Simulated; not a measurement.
Computed with DFT PBE, scalar-relativistic, plane waves, PAW. Settings: cutoff 420 eV, Γ-centred meshes spaced at most about 0.3 Å⁻¹, and about 0.25 Å⁻¹ or finer for metals (2π included), Gaussian smearing. No spin polarisation.

These are static total energies at zero pressure.

Task: Which of these relaxed structures of SbMo2 is the lowest in energy?
A.

```xyz
6
Lattice="6.1236 0.0000 0.0000 0.0000 6.4038 0.0000 0.0000 0.0000 3.1668" Properties=species:S:1:pos:R:3 pbc="T T T"
Sb    3.0618    3.2019    1.5834
Sb    0.0000    0.0000    0.0000
Mo    5.5268    2.2542    1.5834
Mo    3.6586    5.4561    0.0000
Mo    0.5968    4.1496    1.5834
Mo    2.4650    0.9477    0.0000
```

B.

```xyz
3
Lattice="4.4669 0.0000 0.0000 -2.2335 3.8685 0.0000 0.0000 0.0000 3.2153" Properties=species:S:1:pos:R:3 pbc="T T T"
Sb    0.0000    0.0000    0.0000
Mo    0.0000    2.5790    1.6076
Mo    2.2335    1.2895    1.6076
```

Result: B. The other, A, lies 206 meV/atom higher. Forms: B P6/mmm; A Pnnm. Counting Sb atoms around Mo (those within 1.25 times the shortest such distance or 1.15 times the sum of covalent radii): B has Mo 6; A has Mo 3. Both come from invented guesses. The lowest form computed isn't among them: it has the MoSi2 (C11b) type, space group I4/mmm (No. 139), 17.2 Å³/atom and lies 0.38 eV/atom below the best shown. Even the lowest of the cells shown lies +0.65 eV/atom against the elements.

Spin–orbit coupling, which can matter for Sb, is left out. Cells relaxed within their symmetry can be saddle points. Some candidate types were left out of the draw beforehand, so a known form may be missing.
